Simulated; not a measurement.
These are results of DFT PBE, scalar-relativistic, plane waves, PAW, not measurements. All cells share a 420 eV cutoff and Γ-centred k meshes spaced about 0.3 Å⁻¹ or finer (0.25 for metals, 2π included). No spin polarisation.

These are static total energies at zero pressure.

Two forms of SnBiO2 were relaxed alike.

A.

```
Sn Bi O
1.0
     3.45726    0.00000    0.00000
    -1.72863    2.99407    0.00000
     0.00000    0.00000   14.25371
Sn Bi O
2 2 4
Direct
  0.00000 0.00000 0.00000
  0.00000 0.00000 0.50000
  0.33333 0.66667 0.25000
  0.66667 0.33333 0.75000
  0.33333 0.66667 0.07393
  0.66667 0.33333 0.57393
  0.33333 0.66667 0.42607
  0.66667 0.33333 0.92607
```

B.

```
Sn Bi O
1.0
     3.92062    0.00000    0.00000
     0.00000    3.92062    0.00000
     0.00000    0.00000    9.56385
Sn Bi O
2 2 4
Direct
  0.00000 0.50000 0.12142
  0.50000 0.00000 0.87858
  0.00000 0.50000 0.63636
  0.50000 0.00000 0.36364
  0.00000 0.00000 0.50000
  0.50000 0.50000 0.50000
  0.50000 0.50000 0.00000
  0.00000 0.00000 0.00000
```

Question: Which form is favoured at zero pressure, and by what margin per atom?

Answer: A is lower, by 47 meV/atom. A has space group P6_3/mmc (No. 194), 18.4 Å³/atom and no gap on its mesh; B has space group P4/nmm (No. 129), 18.4 Å³/atom and no gap. Counting O atoms around Bi and Sn (those within 1.25 times the shortest such distance or 1.15 times the sum of covalent radii), A has Sn 6, Bi 2 and B has Sn 4, Bi 4. Both come from trial cells of a structure search, whose lowest cell (P1, 19.9 Å³/atom) lies 117 meV/atom below the lower of the two.

Spin–orbit coupling, which can matter for Bi, is left out. Cells relaxed within their symmetry can be saddle points. Some candidate types were left out of the draw beforehand, so a known form may be missing.

Time and hardware: 3 of the runs behind this (PBE cell relaxation; inputs of 8 atoms) needed 53 s to 8.3 min of wall time each, on one thread of Intel Xeon 6975P-C (Granite Rapids). Launch command: `dft run input.yaml --threads 1 --pin off --max-ram 2560MiB --backend cpu --events-out ev --progress --plain --runs-dir out`. The hosts were shared with other jobs. The program was a development build.
